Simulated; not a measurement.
input.yaml

```yaml
crystal:
  lattice:
    - [2.5629259694, 0.0, 0.0]
    - [0.0, 2.5629259694, 0.0]
    - [0.0, 0.0, 2.5629259694]
  atoms:
    - { symbol: Mo, position: [0.0, 0.0, 0.0] }
hamiltonian:
  xc: pbesol
  pseudopotentials:
    kind: paw
    paw:
      Mo: "pseudopotentials/Mo.paw"
basis:
  ecutwfc: 420
  fft_grid_basis: typed
kpoints:
  mp_grid: { grid: [12, 12, 12], shift: [0, 0, 0] }
magnetization:
  spin_polarized: false
scf:
  occupations: { method: fermi_dirac, width: 0.1 }
relax:
  max_steps: 60
  f_tol: 0.01
  cell: {}
```

and its output:

```
Warning: the record states the generating functional pbe (its physics header spells it `PBE`), which answers neither for hamiltonian.xc's functional nor for the pbesol family's — results may be inconsistent (PPs are generated against a specific XC)
Engine: dft, aarch64-unknown-linux-gnu
Pseudopotentials: kind: paw
Pseudopotential: Mo, paw, valence charge 14, recommended cutoff 420 eV (normal) 
Functional definition: PBEsol
  exchange = pbesol_x
  correlation = pbesol_c
Crystal: 1 atoms, lattice volume = 16.835 Å³
Basis set: ecut = 420 eV, 341 PW (Γ), exchange–correlation on 36×36×36 points (8 copies of the dense FFT grid, shifted against one another)
Bands: 11, of which v1, the nominal top of the filled ones, is band 7 counted from 1 (6 counted from 0)
Symmetry: 48 space group operations
Space group: Pm-3m (ITA 221), of the structure as read, at distance tolerance 2.6e-5 Å
k-points: 84 of 1728
Non-local potential: Mo, projectors of the file, l = 0: 3, l = 1: 2, l = 2: 2, l = 3: 1
PAW form: soft (Blöchl's): semilocal exchange-correlation on the pseudo side does not see the compensation charge
PAW frozen core: Mo, regenerated for the run's functional, and the local potential with it (the file was generated under x = pbe(κ = 0.804, μ = 0.2195149727645171), c = pbe(β = 0.06672455060314922))
PAW one-centre angular grid: Mo, 590 points (default); XC on 64 Gauss nodes
Initial density: superposition of atomic densities (neutral atoms: chi_scale 0, normalization atom), corrected by the library's trained network
Initial wavefunctions: pseudopotential atomic-orbital guess
Functional: x = pbesol(κ = 0.804, μ = 0.12345679012345678), c = pbesol(β = 0.046)
SCF iter   1: F=—  HF=-4896.285248 eV  |F-HF|=—  |Δ(HF+E_count)|=         —  Δρ=7.05e-3  dr2=6.25e-3  ethr=1.77e-3  ⟨swp⟩=5.0  Hψ=5410  notcnv=0
SCF iter   2: F=—  HF=-4896.283639 eV  |F-HF|=—  |Δ(HF+E_count)|=   1.61e-3  Δρ=3.64e-3  dr2=1.40e-3  ethr=4.46e-5  ⟨swp⟩=1.4  Hψ=1686  notcnv=0
SCF iter   3: F=—  HF=-4896.283385 eV  |F-HF|=—  |Δ(HF+E_count)|=   2.54e-4  Δρ=4.07e-4  dr2=2.06e-5  ethr=1.00e-5  ⟨swp⟩=2.3  Hψ=1196  notcnv=0
SCF iter   4: F=—  HF=-4896.283397 eV  |F-HF|=—  |Δ(HF+E_count)|=   1.25e-5  Δρ=4.70e-5  dr2=3.04e-7  ethr=1.47e-7  ⟨swp⟩=2.2  Hψ=1282  notcnv=0
iter 5 did not close the SCF: its close was put off for the readings that it lacked (scf_convergence_deferred on its scf_iter line)
SCF iter   5: F=-4896.283397 eV  HF=-4896.283397 eV  |F-HF|=5.19e-9  |Δ(HF+E_count)|=   1.07e-8  Δρ=8.13e-6  dr2=7.40e-9  ethr=2.17e-9  ⟨swp⟩=2.7  Hψ=1554  notcnv=0
SCF iter   6: F=-4896.283397 eV  HF=-4896.283397 eV  |F-HF|=3.18e-11  |Δ(HF+E_count)|=   2.44e-9  Δρ=4.52e-7  dr2=3.93e-11  ethr=5.28e-11  ⟨swp⟩=1.5  Hψ=2892  notcnv=0
SCF 1 converged in 6 iterations: F = -4896.283397 eV  dr2 = 3.93e-11
relax step   1: F+E_penalty+E_count = -4896.28339735 eV  Δ(F+E_penalty+E_count) = +0.000e0 eV  max|allowed force component| = 0.000e0 eV/Å  Δτ_max = 0.0000 Å  P = +2.908 GPa  Ω = 16.835 Å³  (6 SCF iters, dr2 threshold 1.00e-7 eV, accepted)
...
SCF iter   1: F=—  HF=-4896.285434 eV  |F-HF|=—  |Δ(HF+E_count)|=         —  Δρ=1.34e-5  dr2=8.22e-9  ethr=6.94e-11  ⟨swp⟩=3.3  Hψ=6821  notcnv=0
SCF iter   2: F=-4896.285447 eV  HF=-4896.285447 eV  |F-HF|=2.42e-9  |Δ(HF+E_count)|=   1.33e-5  Δρ=6.65e-6  dr2=1.77e-9  ethr=4.50e-11  ⟨swp⟩=2.4  Hψ=3015  notcnv=0
SCF 4 converged in 2 iterations: F = -4896.285447 eV  dr2 = 1.77e-9
relax step   4: F+E_penalty+E_count = -4896.28544734 eV  Δ(F+E_penalty+E_count) = -1.294e-6 eV  max|allowed force component| = 0.000e0 eV/Å  Δτ_max = 0.0000 Å  P = -0.000 GPa  Ω = 17.067 Å³  energy of the carried Pulay correction = -3.654e-5 eV  (2 SCF iters, dr2 threshold 6.30e-9 eV, accepted)
Initial wavefunctions: pseudopotential atomic-orbital guess (no wavefunctions were taken with the density)
iter 1 solved again at ethr=4.33e-8 eV; its pass at ethr=3.10e-3 eV (dr2=6.06e-6 eV) is discarded
SCF iter   1: F=—  HF=-4896.285466 eV  |F-HF|=—  |Δ(HF+E_count)|=         —  Δρ=2.09e-4  dr2=1.66e-7  ethr=4.33e-8  ⟨swp⟩=3.3  Hψ=8077  notcnv=0
SCF iter   2: F=—  HF=-4896.285483 eV  |F-HF|=—  |Δ(HF+E_count)|=   1.70e-5  Δρ=1.04e-4  dr2=4.10e-8  ethr=1.19e-9  ⟨swp⟩=1.0  Hψ=925  notcnv=0
SCF iter   3: F=—  HF=-4896.285483 eV  |F-HF|=—  |Δ(HF+E_count)|=   2.98e-7  Δρ=1.31e-6  dr2=2.08e-10  ethr=2.93e-10  ⟨swp⟩=1.0  Hψ=924  notcnv=0
SCF iter   4: F=-4896.285483 eV  HF=-4896.285483 eV  |F-HF|=6.37e-12  |Δ(HF+E_count)|=  5.82e-11  Δρ=3.08e-7  dr2=8.89e-12  ethr=1.00e-12  ⟨swp⟩=5.9  Hψ=3853  notcnv=0
SCF 5 converged in 4 iterations: F = -4896.285483 eV  dr2 = 8.89e-12
relax step   5: F+E_penalty+E_count = -4896.28548291 eV  Δ(F+E_penalty+E_count) = -3.557e-5 eV  max|allowed force component| = 0.000e0 eV/Å  Δτ_max = 0.0000 Å  P = -0.002 GPa  Ω = 17.067 Å³  stress off target by 2.08e-3 GPa  SCF on the basis re-selected at this cell (its energy is not comparable with the rows above)  (4 SCF iters)
basis re-selected at this cell: Δ(F+E_penalty+E_count) = -3.557e-5 eV, ΔP = -0.002 GPa vs the last step (what re-selecting the basis moved, of the pressure what is left beyond the Pulay correction that the steps carried, after the strain that the cell walked since its last selection, with what the two solves' SCF thresholds leave and, on support functions, any second-order correction that the steps lacked; it is no measure of the basis error at this ecutwfc). This SCF's stress stands 2.08e-3 GPa from its target on what of the cell is left free (relax.cell.stress_tol is 5.00e-2 GPa) and its largest allowed force component is 0.00e0 eV/Å (relax.f_tol is 1.00e-2 eV/Å): within both
SCF converged after 4 iterations
Free energy (F): -4896.285483 eV
Harris-Foulkes:  -4896.285483 eV  (|F-HF|=6.37e-12)
Internal energy: -4896.251329 eV  (E = F + TS)
E sigma→0 (E₀):  -4896.268406 eV
Entropy (-TS):   -0.034154 eV (-34.154 meV/atom)
Fermi energy:    18.712623 eV
--- Per-component energies (eV) ---
  E_band       = -83.704839
  E_kinetic    = 442.077155
  E_local      = -909.146445  (includes V_loc(G=0)·N_el)
  E_nonlocal   = 146.954385
  E_hartree    = 305.243703
  E_xc         = -181.857446
  E_vxc        = -227.775617  (∫ρ·V_xc dr)
  E_paw        = -3144.623167  (= ΣΔE_a)
  E_vpaw       = -146.301670  (= ΣTr[D̂ρ^β])
  E_aug_tail   = 0.000034  (compensation charges beyond the density's cutoff)
  E_ewald      = -1555.108848
  E_core_change = 0.209299  (= ΣΔE_core)
  E_smearing   = -0.034154  (= −TS)
  E_closure    = 0.000000  (closes the sum)
  Σ components = -4896.285483   (vs F -4896.285483, Δ=0.00e0)
--- Forces (eV/Å), atoms counted from 1 ---
  atom   1  Mo    -0.00000000    -0.00000000    -0.00000000
  max |Σ_I F_I| component: 2.70e-33 eV/Å
--- Stress (GPa, compression-positive) ---
       -0.002083      -0.000000      -0.000000
        0.000000      -0.002083      -0.000000
       -0.000000      -0.000000      -0.002083
  P = ⅓ Tr σ = -0.0021 GPa (-0.021 kbar)
--- Relaxed structure (4 steps of the walk, 4 accepted, 1 SCFs on fresh bases) ---
  F+E_penalty+E_count = -4896.28548291 eV   max|allowed force component| = 0.000e0 eV/Å   (the final SCF, on the basis selected at the relaxed cell)
  cell:  # Å, volume = 17.0673 Å³
    - [2.5746722694693753, 6.319457630020617e-35, 1.288968738821666e-34]
    - [3.1998523555183765e-34, 2.5746722694693753, -1.2839532962581572e-34]
    - [2.572922035079823e-34, -1.2839532962581572e-34, 2.5746722694693753]
  atoms:
    - { symbol: Mo, position: [0.0, 0.0, 0.0] }
```

Cost: the PBEsol relaxation behind this took 1.9 s of wall time on 2 threads of Arm Neoverse V2. The host was shared, so the time is rough. The program was a development build.
